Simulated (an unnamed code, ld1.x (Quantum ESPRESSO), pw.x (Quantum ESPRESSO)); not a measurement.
## From atom to crystal: TM potential for B

ld1.x (Quantum ESPRESSO) 7.5 input, shortened:

```
&input
   title='B', zed=5., rel=1, dft='PBE', iswitch=3,
   config='[He] 2s2 2p1 3d-2'
 /
 &inputp
   pseudotype=2, tm=.true., lloc=0,
   nlcc=.true., new_core_ps=.true., rcore=1.10
 /
3
2P  2  1   1.00   0.00  3.85  3.85  0.0
3D  3  2  -2.00   0.40  3.95  3.95  0.0
2S  1  0   2.00   0.00  1.25  1.25  0.0
 &test
   configts(1)='2s2 2p1'
 /
```

Atomic tests: cutoffs needed: 21 Ry and 55 Ry (the cutoffs (Ry, on a coarse ladder) from which the occupation-weighted sum of valence levels, in a spherical-Bessel basis at the reference potential, stays within 10 and 1 mRy of its value at 400 Ry); ghost test: no extra level below or beside the all-electron valence levels (p, d, s, f tested) (spherical-Bessel basis up to 400 Ry, 20 bohr box); configuration tests: 1 of 7 tests not solved or not reliable.

Crystal test: bcc B in pw.x 7.5, no spin, 18³ k-points, Fermi–Dirac smearing 0.01 Ry, cutoffs 70/280 Ry. The reference is all-electron LAPW (unnamed code) with the same functional, mesh and smearing; V0 and B0 come from Birch–Murnaghan fits to the pressures at five volumes. Errors are pseudo minus all-electron; Δ is the rms difference of the E(V) curves that follow from these fits, minima aligned, over ±6 % about the mean V0. Mesh and smearing are coarse, so the numbers serve the comparison and aren't converged zero-temperature values; the lattice is a test structure that the element need not adopt.

All-electron: a0 = 2.308 Å (V0 = 6.15 Å³/atom), B0 = 225.7 GPa.

How far does the potential miss the all-electron equation of state?

converged, but broken (pressure over 100 GPa off). The pressure does not cross zero within the volumes sampled, so no fit is given. The largest radius (3.95 bohr) exceeds half the bond length (1.89 bohr), so the spheres overlap, which is one possible source of error among others. The pseudo pressure rises with volume over the whole range, a mechanical instability. Atomic configuration tests: 1 of 7 tests not solved or not reliable. A pressure error of this size marks a broken potential; the numbers have no physical meaning.

```
V (Å³/atom)  P all-electron (GPa)  P pseudo (GPa)
      5.869                 11.78         -130.47
      6.024                  4.93         -124.48
      6.178                 -1.02         -118.76
      6.332                 -6.17         -113.33
      6.487                -10.61         -108.16
```

At the middle volume, how do free energy and pressure move when the wave cutoff is lowered (ecutrho kept at four times it)?

```
cutoff (Ry)  shift of F (meV/atom)  shift of P (GPa)
         32                  +19.9             +0.33
         42                  +15.8             -0.30
         56                   +5.2             -0.43
```

Input at the middle volume:

```
&control
  calculation='scf', prefix='x', pseudo_dir='./', outdir='./tmp', tstress=.true., disk_io='low'
/
&system
  ibrav=0, nat=1, ntyp=1, ecutwfc=70, ecutrho=280, nbnd=8,
  occupations='smearing', smearing='fd', degauss=0.01
/
&electrons
  conv_thr=1e-09, mixing_beta=0.4, electron_maxstep=70
/
ATOMIC_SPECIES
B 1.0 B.UPF
CELL_PARAMETERS angstrom
  -1.15592406 1.15592406 1.15592406
  1.15592406 -1.15592406 1.15592406
  1.15592406 1.15592406 -1.15592406
ATOMIC_POSITIONS crystal
B 0.0000 0.0000 0.0000
K_POINTS automatic
18 18 18 0 0 0
```

```bash
pw.x < B.scf.in > B.scf.out
```

Lines of the output:

```
Message from routine setup:
     using ibrav=0 with symmetry is DISCOURAGED, use correct ibrav instead
     lattice parameter (alat)  =       3.7835  a.u.
     unit-cell volume          =      41.6912 (a.u.)^3
     number of electrons       =         3.00
     number of Kohn-Sham states=            8
     kinetic-energy cutoff     =      70.0000  Ry
     charge density cutoff     =     280.0000  Ry
     scf convergence threshold =      1.0E-09
     Exchange-correlation= PBE
     number of k points=   195  Fermi-Dirac smearing, width (Ry)=  0.0100
     iteration #  1     ecut=    70.00 Ry     beta= 0.40
     total energy              =      -5.76815300 Ry
     estimated scf accuracy    <       0.00659629 Ry
     iteration #  2     ecut=    70.00 Ry     beta= 0.40
     total energy              =      -5.76739499 Ry
     estimated scf accuracy    <       0.00221149 Ry
     iteration #  3     ecut=    70.00 Ry     beta= 0.40
     total energy              =      -5.76744027 Ry
     estimated scf accuracy    <       0.00000162 Ry
     iteration #  4     ecut=    70.00 Ry     beta= 0.40
     total energy              =      -5.76744071 Ry
     estimated scf accuracy    <          7.2E-09 Ry
     iteration #  5     ecut=    70.00 Ry     beta= 0.40
     total energy              =      -5.76744072 Ry
     estimated scf accuracy    <          1.7E-09 Ry
     iteration #  6     ecut=    70.00 Ry     beta= 0.40
     the Fermi energy is    13.1025 ev
!    total energy              =      -5.76744072 Ry
     estimated scf accuracy    <          2.7E-11 Ry
     smearing contrib. (-TS)   =      -0.00102968 Ry
     The total energy is F=E-TS. E is the sum of the following terms:
     one-electron contribution =       4.13161376 Ry
     hartree contribution      =       0.00538755 Ry
     xc contribution           =      -2.40629585 Ry
     ewald contribution        =      -7.49711649 Ry
     convergence has been achieved in   6 iterations
          total   stress  (Ry/bohr**3)                   (kbar)     P=    -1187.62
```

The 8 pw.x runs together took about 35 s on one core of a shared server CPU.
